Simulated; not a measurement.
## How far is this LiC₆ from the hull?

These are results of an electronic-structure code, DFT PBE+D3(BJ), scalar-relativistic, plane waves, PAW, not measurements. All cells share a 420 eV cutoff and Γ-centred k meshes spaced at most about 0.3 Å⁻¹ (about 0.25 or finer for metals, 2π included). No spin polarisation.

Energies over the elements count from the elements' standard structures at the same level, with no fitted energy shifts.

All energies are static (0 K, no zero-point motion). In P6/mmm at 8.3 Å³/atom an odd number of electrons in the primitive cell allows no gap without spin; a larger cell or a magnetic state could open one.

The competitors are the elements and 3 reference phases of this chemical system (from databases or known types: LiC, LiC12, LiC6), relaxed at the same level; other known phases may be missing.

The candidate was reached from: Li between graphite sheets, stage 2.

```cif
data_structure
_symmetry_space_group_name_H-M 'P6/mmm'
_symmetry_Int_Tables_number 191
_cell_length_a 4.3177
_cell_length_b 4.3177
_cell_length_c 6.6569
_cell_angle_alpha 90.000
_cell_angle_beta 90.000
_cell_angle_gamma 120.000
_cell_volume 107.48
loop_
_atom_site_label
_atom_site_type_symbol
_atom_site_symmetry_multiplicity
_atom_site_Wyckoff_symbol
_atom_site_fract_x
_atom_site_fract_y
_atom_site_fract_z
_atom_site_occupancy
Li1 Li 2 c 0.66667 0.33333 0.00000 1
C1 C 12 n 0.33326 0.33326 0.73121 1
```

Task: Is it stable, and against what?

Result: Not the lowest form: another structure of the same formula lies lower. Its formation energy is 0.028 eV/atom. The lowest competing phase at this composition is this:

```csv
phase,space group,source,share of atoms,ΔE_f (eV/atom)
LiC6,P6/mmm (No. 191),Materials Project,1.0000,-0.009
```

The candidate lies 37 meV/atom above this phase. The candidate matches no cell in the subsets of the Crystallography Open Database and the Materials Project at hand. That margin is within the range where metastable phases are often made. Whether it is a true minimum wasn't tested by phonons. It holds C–C nets (shortest 1.44 Å).
